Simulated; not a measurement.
Theory: DFT PBE, scalar-relativistic, plane waves, PAW. Several structures of Zn3CdS4 were relaxed, and the powder pattern of one of them was computed from 10° to 70° in 2θ (λ = 1.5406 Å; lines under 1 % are left out).

Cu Kα1 powder pattern (kinematic, no thermal factors).
2θ (°) (relative intensity): 22.66 (1), 24.03 (3), 27.75 (100), 31.95 (5), 32.26 (10), 36.12 (1), 40.50 (3), 46.04 (38), 46.27 (20), 46.67 (2), 54.41 (13), 54.81 (28), 57.33 (4), 66.79 (2), 67.50 (6), 67.82 (1)

Task: Which structure gives it?
A.

Space group P4/mmm (No. 123). a = 4.714 Å, b = 4.714 Å, c = 7.092 Å, α = 90.00°, β = 90.00°, γ = 90.00°
| atom | site | symmetry | x | y | z |
| --- | --- | --- | --- | --- | --- |
| Zn | 1b | 4/mmm | 0.0000 | 0.0000 | 0.5000 |
| Zn | 2h | 4mm | 0.5000 | 0.5000 | 0.2618 |
| Cd | 1a | 4/mmm | 0.0000 | 0.0000 | 0.0000 |
| S | 4i | 2mm. | 0.0000 | 0.5000 | 0.2580 |

B.

Space group I-43m (No. 217). a = 6.601 Å, b = 6.601 Å, c = 6.601 Å, α = 90.00°, β = 90.00°, γ = 90.00°
```csv
atom,site,symmetry,x,y,z
Zn,6b,-42.m,0.5000,0.0000,0.0000
Cd,2a,-43m,0.0000,0.0000,0.0000
S,8c,.3m,0.2144,0.2144,0.2144
```

C.

Space group P-4m2 (No. 115). a = 3.921 Å, b = 3.921 Å, c = 11.196 Å, α = 90.00°, β = 90.00°, γ = 90.00°
```csv
atom,site,symmetry,x,y,z
Zn,2f,2mm.,0.5000,0.5000,0.2622
Zn,1d,-4m2,0.0000,0.0000,0.5000
Cd,1a,-4m2,0.0000,0.0000,0.0000
S,2g,2mm.,0.5000,0.0000,0.3812
S,2g,2mm.,0.5000,0.0000,0.8559
```

Result: C. Its strongest line, at 2θ = 27.75°, has d = λ/(2 sin θ) = 3.212 Å and is the (1 0 2) reflection of the conventional P-4m2 cell with a = 3.921 Å, c = 11.196 Å. The others have their strongest lines at 31.5° (A); 38.5° (B).

The cells needn't be stable.
